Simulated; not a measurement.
**Sodium, bcc under LDA: testing the Fermi-Dirac smearing**

Aim: find which Fermi-Dirac smearing width is enough for energy and pressure. The geometry was relaxed under LDA beforehand and stays fixed; 6 values are run, from 0.01 to 1.0 eV. Wanted are the values from which on the energy stays within 10 and 1 meV/atom, and the pressure within 0.5 GPa, of the narrowest run. Within the series other settings stay, but some runs also write fields, which adds to their time. Spin polarisation is left out.

Computed with an electronic-structure code (DFT LDA, plane waves with PAW, scalar-relativistic, unless a step says otherwise).

### Step 1. The system as given

It takes space group Im-3m (No. 229, cubic). Conventional cell: a = 4.057 Å, b = 4.057 Å, c = 4.057 Å, α = 90.00°, β = 90.00°, γ = 90.00°. Na (site symmetry m-3m) has 8 Na at 3.51 Å as nearest neighbours.

As a file:

```xyz
1
Lattice="-2.0287 2.0287 2.0287 2.0287 -2.0287 2.0287 2.0287 2.0287 -2.0287" Properties=species:S:1:pos:R:3 pbc="T T T"
Na    0.0000    0.0000    0.0000
```

### Step 2. Run at 0.01 eV

The run at 0.01 eV.

The input, input.yaml:

```yaml
crystal:
  lattice:
    - [-2.0287155323, 2.0287155323, 2.0287155323]
    - [2.0287155323, -2.0287155323, 2.0287155323]
    - [2.0287155323, 2.0287155323, -2.0287155323]
  atoms:
    - { symbol: Na, position: [0.0, 0.0, 0.0] }
hamiltonian:
  xc: lda
  pseudopotentials:
    kind: paw
    paw:
      Na: "pseudopotentials/Na.paw"
basis:
  ecutwfc: 420
  fft_grid_basis: typed
kpoints:
  mp_grid: { grid: [11, 11, 11], shift: [0, 0, 0] }
magnetization:
  spin_polarized: false
scf:
  occupations: { method: fermi_dirac, width: 0.01 }
  lower_state_search: "off"
output:
  stress: true
  write_density: true
  write_potential: true
  elf: true
  volumetric_format: npy
```

The run is started by

```console
dft run input.yaml --threads 2 --pin off --max-ram 5120MiB --backend cpu --events-out ev --progress --plain --runs-dir out
```

### Step 3. Run at 0.03 eV

The run at 0.03 eV.

input.yaml, as its differences from that of step 2:

```diff
@@ -21,3 +21,3 @@
 scf:
-  occupations: { method: fermi_dirac, width: 0.01 }
+  occupations: { method: fermi_dirac, width: 0.03 }
   lower_state_search: "off"
@@ -25,5 +25 @@
   stress: true
-  write_density: true
-  write_potential: true
-  elf: true
-  volumetric_format: npy
```

### Step 4. Run at 0.2 eV

The run at 0.2 eV.

input.yaml, as its differences from that of step 3:

```diff
@@ -21,3 +21,3 @@
 scf:
-  occupations: { method: fermi_dirac, width: 0.03 }
+  occupations: { method: fermi_dirac, width: 0.2 }
   lower_state_search: "off"
```

### Step 5. Run at 0.3 eV

The run at 0.3 eV.

input.yaml, as its differences from that of step 4:

```diff
@@ -21,3 +21,3 @@
 scf:
-  occupations: { method: fermi_dirac, width: 0.2 }
+  occupations: { method: fermi_dirac, width: 0.3 }
   lower_state_search: "off"
@@ -25 +25,5 @@
   stress: true
+  write_density: true
+  write_potential: true
+  elf: true
+  volumetric_format: npy
```

### Step 6. Run at 0.6 eV

The run at 0.6 eV.

input.yaml, as its differences from that of step 5:

```diff
@@ -21,3 +21,3 @@
 scf:
-  occupations: { method: fermi_dirac, width: 0.3 }
+  occupations: { method: fermi_dirac, width: 0.6 }
   lower_state_search: "off"
@@ -25,5 +25 @@
   stress: true
-  write_density: true
-  write_potential: true
-  elf: true
-  volumetric_format: npy
```

### Step 7. Run at 1.0 eV

The run at 1.0 eV.

input.yaml, as its differences from that of step 6:

```diff
@@ -21,3 +21,3 @@
 scf:
-  occupations: { method: fermi_dirac, width: 0.6 }
+  occupations: { method: fermi_dirac, width: 1.0 }
   lower_state_search: "off"
```

(Steps that only read results are left out.)

Q: Predict the outcome of this session.

The runs gave:

| quantity | value |
| --- | --- |
| E(σ → 0) stays within 10 meV/atom of 0.01 eV | up to 0.6 eV |
| E(σ → 0) stays within 1 meV/atom | up to 0.03 eV |
| pressure stays within 0.5 GPa | up to 0.3 eV |
| pressure at 0.01 eV | -0.04 GPa |
| energy of a separate run on a finer mesh (18×18×18) | +2.3 meV/atom from 0.01 eV |

**Reading.** The far end, 1.0 eV, lies -36.8 meV/atom and +1.7 GPa from the yardstick. The free energy F moves by -688.9 meV/atom over the range, and the estimate for σ → 0 by -36.8. With this scheme F falls about as the square of the width. The mesh (11×11×11) is fixed, so the narrowest widths carry a k-point error of their own. The yardstick itself is unsettled by 2.3 meV/atom against the finer mesh, so the thresholds above hold only within this series, and wider smearing, which averages over more states, can land nearer the fine-mesh value than the narrowest does. The cell taken over is 11 % smaller than the measured one (37.71 Å³/atom, COD), which weighs on all values here.

Run times: 7 timed runs behind this took 0.23 to 0.48 s of wall time each (median 0.26 s), on 2 threads of AMD EPYC 9R45 (Zen 5). The hosts were shared with other jobs. The program was a development build.
